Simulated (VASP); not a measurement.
GeBr4:

```
Ge Br
1.0
    -4.27042    3.96567    4.03832
     8.41840   -8.23670    8.25957
     4.22402    4.07195   -4.19100
Ge Br
2 8
Direct
  0.00271 0.00069 0.00913
  0.99287 0.49943 0.98209
  0.99824 0.33508 0.00783
  0.99321 0.83640 0.00589
  0.68178 0.00548 0.00737
  0.66840 0.50217 0.01455
  0.00339 0.99962 0.66659
  0.99183 0.49860 0.67420
  0.34626 0.16715 0.33982
  0.33094 0.67017 0.33333
```

The cell was built by a generator and needn't be a form met in nature.

| Property | Result |
| --- | --- |
| Program | VASP 6.6.1 |
| Task | relaxation of cell and atoms |
| Functional | PBE |
| Potentials or basis | VASP PAW PBE potentials, release 64 (Ge_d, Br) |
| Cutoff | 520 eV |
| k mesh | 3 × 3 × 3 |
| Occupations | gaussian, width 0.05 eV |
| Spin | no spin polarisation |

At the start: pressure -1.0 GPa; volume 55.34 Å³/atom.

Where does the relaxation end?

Over 17 steps the energy falls by 41.1 meV/atom and the volume is 53.33 Å³/atom (-3.6 %); space group P1 (No. 1, to 0.05 Å).

Step by step:
```
step  energy change (eV)  largest force (eV/Å)  pressure (GPa)  volume (Å³)
   1              0.0000                2.5423           -1.02       553.41
   2             -0.3493                0.6003            0.38       525.77
   3             -0.3672                0.4762            0.05       530.66
   4             -0.3672                0.4420            0.09       530.21
   5             -0.3894                0.5088            0.09       530.21
   6             -0.3914                0.2734            0.08       530.22
   7             -0.3999                0.1526           -0.01       532.17
   8             -0.4037                0.1599           -0.10       533.94
   9             -0.4042                0.1759           -0.12       534.82
  10             -0.4094                0.1103           -0.01       533.67
  11             -0.4097                0.1030            0.01       533.44
  12             -0.4096                0.1426            0.06       533.00
  13             -0.4098                0.0955            0.00       533.33
  14             -0.4098                0.1285            0.02       533.16
  15             -0.4098                0.1004            0.01       533.23
  16             -0.4107                0.0323            0.04       533.33
  17             -0.4107                0.0296            0.05       533.34
```

Final structure:
```
CELL_PARAMETERS angstrom
-4.14651 4.01399 4.01502
8.24987 -8.14594 8.10449
4.09987 4.02488 -4.07406
ATOMIC_POSITIONS crystal
Ge 0.00543 0.00207 0.00648
Ge 0.99643 0.50142 0.00236
Br 0.99860 0.33952 0.00713
Br 0.99301 0.83703 0.00663
Br 0.67796 0.00464 0.00292
Br 0.66858 0.49969 0.00600
Br 0.00400 0.99957 0.67699
Br 0.98747 0.49761 0.66937
Br 0.34652 0.16518 0.33480
Br 0.33163 0.66806 0.32811
```

The PBE cell relaxation behind this (10 atoms in its input) needed 9.1 min of wall time on 4 MPI ranks of Intel Xeon Platinum 8259CL (Skylake/Cascade Lake). Command: `mpirun -np 4 vasp_std > vasp.out`. The host was shared with other jobs.
